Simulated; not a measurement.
Mn started on an Al site in zincblende AlN, 64 atoms, charge 0

All numbers come from an electronic-structure code (PAW, plane waves, no spin–orbit coupling) at the single k point (¼, ¼, ¼) without its symmetry partners. The atoms were relaxed with PBEsol in a fixed cell; other functionals are single points on those atoms unless said otherwise. The valence top and gap of the host come from its small cell on a dense mesh, with the band extrema sought between the mesh points, lined up by the mean potential, PBEsol gap 3.19 eV, HSE06 gap 4.55 eV.

Cell: a = 8.755 Å, b = 8.755 Å, c = 8.755 Å, α = 90.00°, β = 90.00°, γ = 90.00°.

Nearest atoms after relaxation, from the placed atom (for vacancies from the middle of the vacant sites): N at 1.92 Å, N at 1.94 Å, N at 1.95 Å, N at 1.97 Å, Al at 3.08 Å, Al at 3.08 Å, Al at 3.09 Å, Al at 3.09 Å.

Chemical potentials μ are those of reference phases of the elements at zero temperature by the same functional (the usual solids, diamond for C, grey Sn, and the molecules H2, N2, O2, F2, Cl2, Br2 and S8).

```tsv
functional	E(defect) − E(host) − Σ nμ + q·E_VBM (eV)	monopole (eV)	alignment (eV)	formation energy at E_F = VBM (eV)	moment (μB)	wall time, shared host
PBEsol	3.69	0.00	0.00	3.69	4.0	26 s on NVIDIA H100 (relaxation)
HSE06	2.49	0.00	0.00	2.49	4.0	50 s on NVIDIA H100
```

HSE06 one-electron levels near the gap (the ten most localised at most), from the host's valence top:

```csv
level (eV),spin,filling,atoms sharing it,element of the atom with most weight
-0.30,down,1.00,33.2,spread
-0.27,up,1.00,35.3,spread
-0.26,down,1.00,36.1,spread
-0.25,up,1.00,35.0,spread
-0.22,up,1.00,35.3,spread
-0.09,up,1.00,29.7,spread
-0.04,up,1.00,21.1,spread
1.08,up,1.00,5.0,Mn
1.20,up,1.00,5.6,Mn
3.03,up,0.00,3.7,Mn
```

All elements are taken at their own reference at once; growth conditions shift these energies, within the limits that competing phases set.

One k point and a cell of this size can leave errors of several tenths of an eV in such numbers.
